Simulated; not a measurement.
The calculation used DFT PBE, scalar-relativistic, plane waves, PAW. All cells share a 420 eV cutoff and Γ-centred k meshes spaced at most about 0.3 Å⁻¹ (about 0.25 or finer for metals, 2π included). No spin polarisation.

These are static total energies at zero pressure.

Question: Order these relaxed structures of Be₂N by energy, lowest first, with the energy over the lowest of them.
A.

```xyz
3
Lattice="1.3300 0.7679 4.0689 -1.3300 0.7679 4.0689 0.0000 -1.5357 4.0689" Properties=species:S:1:pos:R:3 pbc="T T T"
Be    0.0000    0.0000    8.9358
Be    0.0000    0.0000    3.2710
N     0.0000    0.0000    0.0000
```

B.

```xyz
6
Lattice="-2.0304 2.0304 4.0715 2.0304 -2.0304 4.0715 2.0304 2.0304 -4.0715" Properties=species:S:1:pos:R:3 pbc="T T T"
Be    3.0457    0.7012   -1.0179
Be    0.7012    1.0152    1.0179
Be   -1.0152    1.3292    3.0536
Be    1.3292    1.0152    5.0894
N     0.0000    0.0000    0.0000
N     0.0000    2.0304    2.0358
```

C.

```xyz
3
Lattice="1.7155 0.9904 2.1935 -1.7155 0.9904 2.1935 0.0000 -1.9808 2.1935" Properties=species:S:1:pos:R:3 pbc="T T T"
Be    0.0000    0.0000    4.9568
Be    0.0000    0.0000    1.6237
N     0.0000    0.0000    3.2902
```

Answer: A (0 meV/atom), B (163 meV/atom), C (482 meV/atom). Forms: A anti-cadmium chloride type, R-3m; B I-42d; C R-3m. Counting N atoms around Be (those within 1.25 times the shortest such distance or 1.15 times the sum of covalent radii; a plus sign parts nearer from farther groups): A has Be 3; B has Be 2; C has Be 1+3. All come from invented guesses.

Weakly bound directions are ill-defined at this level, which has no dispersion term (R-3m at 8.3 Å³/atom), and this can change margins and order among such cells. In R-3m at 8.3 Å³/atom, R-3m at 7.5 Å³/atom an odd number of electrons in the primitive cell allows no gap without spin; a larger cell or a magnetic state could open one. Cells relaxed within their symmetry can be saddle points. Some candidate types were left out of the draw beforehand, so a known form may be missing.
